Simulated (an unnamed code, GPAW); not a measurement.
## A script for SiGeH₂ (GLLB-SC)

These are simulated results from GPAW 26.7.0, not measurements. The cell was built from a prototype and was relaxed with r2SCAN in plane waves (unnamed code). It may be hypothetical. It is a single sheet, repeated along a and b, with vacuum along c. All runs are without spin polarisation.

The sheet's in-plane cell has a = 3.934 Å, b = 3.934 Å (γ = 120.0°), and its outermost atoms lie 3.75 Å apart along the normal. Si has 1 H at 1.49 Å and 3 Ge at 2.38 Å; Ge has 1 H at 1.53 Å and 3 Si at 2.38 Å; H has 1 Si at 1.49 Å; H has 1 Ge at 1.53 Å.

GLLB-SC is a model potential. Its fundamental gap is the Kohn-Sham gap plus a derivative discontinuity, which the script evaluates at the band edges among the listed k points. Its total energy isn't variational and serves nothing here.

run.py reads:

```python
import json
from ase import Atoms
from gpaw import GPAW, PW, FermiDirac

atoms = Atoms(['Si', 'Ge', 'H', 'H'],
              cell=[[3.93425535, 0.0, 0.0], [-1.96712767, 3.40716508, 0.0], [0.0, 0.0, 31.1052]],
              scaled_positions=[[0.333333333, 0.666666667, 0.332646955], [0.666666667, 0.333333333, 0.3094192], [0.333333333, 0.666666667, 0.380566229], [0.666666667, 0.333333333, 0.260114552]],
              pbc=True)
calc = GPAW(mode=PW(400), xc='GLLBSC', kpts={'size': (6, 6, 1), 'gamma': True},
            occupations=FermiDirac(0.02), maxiter=100, legacy_gpaw=True, txt='gpaw.txt')
atoms.calc = calc
res = {'energy': atoms.get_potential_energy(force_consistent=True)}
res['electrons'] = calc.get_number_of_electrons()
res['k'] = calc.get_ibz_k_points().tolist()
res['levels'] = [calc.get_eigenvalues(kpt=i).tolist() for i in range(len(res['k']))]
points = [[0.0, 0.0, 0.0], [0.5, 0.0, 0.0], [0.333333, 0.333333, 0.0]]
bands = calc.fixed_density(kpts=points, symmetry='off', nbands=round(res['electrons']) // 2 + 6, convergence={'bands': -2}, txt='bands.txt')
res['points'] = [bands.get_eigenvalues(kpt=i).tolist() for i in range(len(points))]
homo, lumo = bands.get_homo_lumo()
potential = calc.hamiltonian.xc.response.calculate_discontinuity_potential(homo, lumo)
res['discontinuity'] = bands.hamiltonian.xc.response.calculate_discontinuity(potential)
json.dump(res, open('results.json', 'w'))
print('free energy (eV):', round(res['energy'], 5))
```

Command: `python run.py`.

The log gpaw.txt, trimmed of paths, versions and times, then the last line on the terminal. An iter line gives the energy in eV and the logarithms of the changes of orbitals (plane waves alone) and density (c: converged):

```
___ ___ ___ _ _ _
 |   |   |_  | | | |

 | | | | | . | | | |

 |__ |  _|___|_____|  26.7.0
 |___|_|

Input parameters:
  kpts: {gamma: True,
         size: (6, 6, 1)}
  maxiter: 100
  mode: {ecut: 400.0,
         name: pw}
  occupations: {fixmagmom: False,
                name: fermi-dirac,
                width: 0.02}
  xc: GLLBSC

System changes: positions, numbers, cell, pbc, initial_charges, initial_magmoms

Initialize ...

species:
  Si:
    name:    Silicon
    Z:       14.0
    valence: 4
    core:    10
    charge:  0.0  # [|e|]
    compensation charges:
      type: gauss
      rc: 0.33  # [Å]
      lmax: 2
    cutoffs:
      filter: 1.86  # [Å]
      core: 2.06  # [Å]
    projectors
    | kind |    occ | energy [eV] | rcut [Å] |

    |------|--------|-------------|----------|

    |   3s |  2.000 |     -12.033 |    1.058 |

    |   3p |  2.000 |      -5.571 |    1.058 |

    |    s |        |      15.179 |    1.058 |

    |    p |        |      21.640 |    1.058 |

    |    d |        |       0.000 |    1.058 |

    Using partial waves for Si as LCAO basis

  Ge:
    name:    Germanium
    Z:       32.0
    valence: 4
    core:    28
    charge:  0.0  # [|e|]
    compensation charges:
      type: gauss
      rc: 0.32  # [Å]
      lmax: 2
    cutoffs:
      filter: 1.77  # [Å]
      core: 3.42  # [Å]
    projectors
    | kind |    occ | energy [eV] | rcut [Å] |

    |------|--------|-------------|----------|

    |   4s |  2.000 |     -13.001 |    1.005 |

    |   4p |  2.000 |      -5.408 |    1.005 |

    |    s |        |      14.211 |    1.005 |

    |    p |        |      21.803 |    1.005 |

    |    d |        |       0.000 |    1.005 |

    Using partial waves for Ge as LCAO basis

  H:
    name:    Hydrogen
    Z:       1.0
    valence: 1
    core:    0
    charge:  0.0  # [|e|]
    compensation charges:
      type: gauss
      rc: 0.15  # [Å]
      lmax: 2
    cutoffs:
      filter: 0.85  # [Å]
      core: 0.53  # [Å]
    projectors
    | kind |    occ | energy [eV] | rcut [Å] |

    |------|--------|-------------|----------|

    |   1s |  1.000 |     -10.450 |    0.476 |

    |    s |        |      16.761 |    0.476 |

    |    p |        |       0.000 |    0.476 |

    Using partial waves for H as LCAO basis

Reference energy: -64950.645053  # eV

Spin-paired calculation

Convergence criteria:
 Maximum [total energy] change in last 3 cyles: 0.0005 eV / valence electron
 Maximum integral of absolute [dens]ity change: 0.0001 electrons / valence electron
 Maximum integral of absolute [eigenst]ate change: 4e-08 eV^2 / valence electron
 Maximum number of scf [iter]ations: 100
 (Square brackets indicate name in SCF output, whereas a 'c' in
 the SCF output indicates the quantity has converged.)

Symmetries present (total): 2

  ( 1  0  0)  ( 0 -1  0)
  ( 0  1  0)  (-1  0  0)
  ( 0  0  1)  ( 0  0  1)

36 k-points: 6 x 6 x 1 Monkhorst-Pack grid + [1/12,1/12,0.000000]
13 k-points in the irreducible part of the Brillouin zone
       k-points in crystal coordinates                weights
   0:     0.00000000    0.00000000    0.00000000          1/36
   1:     0.16666667   -0.16666667    0.00000000          2/36
   2:     0.16666667    0.00000000    0.00000000          4/36
   3:     0.16666667    0.16666667    0.00000000          2/36
   4:     0.33333333   -0.33333333    0.00000000          2/36
   5:     0.33333333   -0.16666667    0.00000000          4/36
   6:     0.33333333    0.00000000    0.00000000          4/36
   7:     0.33333333    0.16666667    0.00000000          4/36
   8:     0.33333333    0.33333333    0.00000000          2/36
   9:     0.50000000    0.00000000    0.00000000          2/36
          ...
  12:     0.50000000    0.50000000    0.00000000          1/36

Wave functions: Plane wave expansion
  Cutoff energy: 400.000 eV
  Number of coefficients (min, max): 7541, 7631
  Pulay-stress correction: 0.000000 eV/Ang^3 (de/decut=0.000000)
  Using FFTW library
  ScaLapack parameters: grid=1x1, blocksize=None
  Wavefunction extrapolation:
    Improved wavefunction reuse through dual PAW basis

Occupation numbers: Fermi-Dirac:
  width: 0.0200  # eV

Eigensolver
   Davidson(niter=2)

Densities:
  Coarse grid: 20*20*144 grid
  Fine grid: 40*40*288 grid
  Total Charge: 0.000000

Density mixing:
  Method: separate
  Backend: msr1
  Linear mixing parameter: 0.05
  old densities: 10
  Width of damping distribution: 1.1
  Damping of long wavelength oscillations: 20

Hamiltonian:
  XC and Coulomb potentials evaluated on a 40*40*288 grid
  Using the GLLBSC Exchange-Correlation functional
  External potential:
    NoExternalPotential

XC parameters: GLLBSC functional being used consists of
  -----------------------------------------------------------------------
  | Weight | Module     | Description                                   |

  -----------------------------------------------------------------------
  |  1.000 | SCREENING  | GGA_X_PBE_SOL with 2 nearest neighbor stencil |

  |  1.000 | RESPONSE   | eps=0.0500 eV                                 |

  |  1.000 | XC         | GGA_C_PBE_SOL with 2 nearest neighbor stencil |

  -----------------------------------------------------------------------

Total number of cores used: 1

Number of atoms: 4
Number of atomic orbitals: 10
Number of bands in calculation: 10
Number of valence electrons: 10
Bands to converge: occupied

... initialized

Initializing position-dependent things.

Density initialized from atomic densities
Creating initial wave functions:
  10 bands from LCAO basis set
Positions:
   0 Si     0.000000    2.271443   10.347050    ( 0.0000,  0.0000,  0.0000)
   1 Ge     1.967128    1.135722    9.624546    ( 0.0000,  0.0000,  0.0000)
   2 H      0.000000    2.271443   11.837589    ( 0.0000,  0.0000,  0.0000)
   3 H      1.967128    1.135722    8.090915    ( 0.0000,  0.0000,  0.0000)

Unit cell:
           periodic     x           y           z      points  spacing
  1. axis:    yes    3.934255    0.000000    0.000000    20     0.1704
  2. axis:    yes   -1.967128    3.407165    0.000000    20     0.1704
  3. axis:    yes    0.000000    0.000000   31.105200   144     0.2160

  Lengths:   3.934255   3.934255  31.105200
  Angles:   90.000000  90.000000 120.000000

Effective grid spacing dv^(1/3) = 0.1934

iter:   1   -17.889536
iter:   2   -17.999583   -0.68  -0.67
iter:   3   -17.663546   -1.72  -0.69
iter:   4   -16.999196   -1.46  -0.80
iter:   5   -16.978008   -2.06  -1.20
iter:   6   -16.943309   -2.76  -1.10
iter:   7   -16.915634   -2.99  -1.21
iter:   8   -16.878222   -3.52  -1.33
iter:   9   -16.841333   -3.08  -1.37
iter:  10   -16.805006   -3.13  -1.55
iter:  11   -16.772386   -3.05  -1.81
iter:  12   -16.770186   -4.11  -2.63
iter:  13   -16.761548   -4.16  -2.77
iter:  14   -16.767090   -4.69  -2.78
iter:  15   -16.767123   -5.52  -3.67
iter:  16   -16.767639c  -5.97  -3.52
iter:  17   -16.767399c  -6.57  -4.39c
iter:  18   -16.767548c  -6.97  -4.32c
iter:  19   -16.767524c  -7.52c -4.99c

Converged after 19 iterations.

Energy contributions relative to reference atoms: (reference = -64950.645053)

Kinetic:        +46.759842
Potential:      -44.323467
External:        +0.000000
XC:             -19.502639
Entropy (-ST):   -0.000000
Local:           +0.298741
SIC:             +0.000000
--------------------------
Free energy:    -16.767524
Extrapolated:   -16.767524

GLLBSC response reference energy: -4.47698 eV (from HOMO)

Showing only first 2 kpts
 Kpt  Band  Eigenvalues  Occupancy
  0     3     -4.47649    2.00000
  0     4     -4.47648    2.00000
  0     5     -2.31533    0.00000
  0     6     -0.28772    0.00000

  1     3     -6.29435    2.00000
  1     4     -4.99486    2.00000
  1     5     -1.52092    0.00000
  1     6      0.04799    0.00000

Fermi level: -2.73079

Gap: 2.161 eV
Transition (v -> c):
  (s=0, k=0, n=4, [0.00, 0.00, 0.00]) -> (s=0, k=0, n=5, [0.00, 0.00, 0.00])
No difference between direct/indirect transitions

free energy (eV): -16.76752
```

The gap in the log is over the mesh alone; results.json adds the listed points. GLLB-SC gives a gap of 3.01 eV (2.161 eV Kohn-Sham over the listed points plus 0.854 eV discontinuity). On the same cell, plane-wave PBE (unnamed code, 12×12×1 k points and the special points) gives a gap of 1.93 eV and r2SCAN a gap of 2.26 eV; on shared hosts these took about 9.4 and 22 core-seconds on the 4-atom cell. Semilocal gaps usually lie below measured ones.

Spin-orbit coupling is left out.
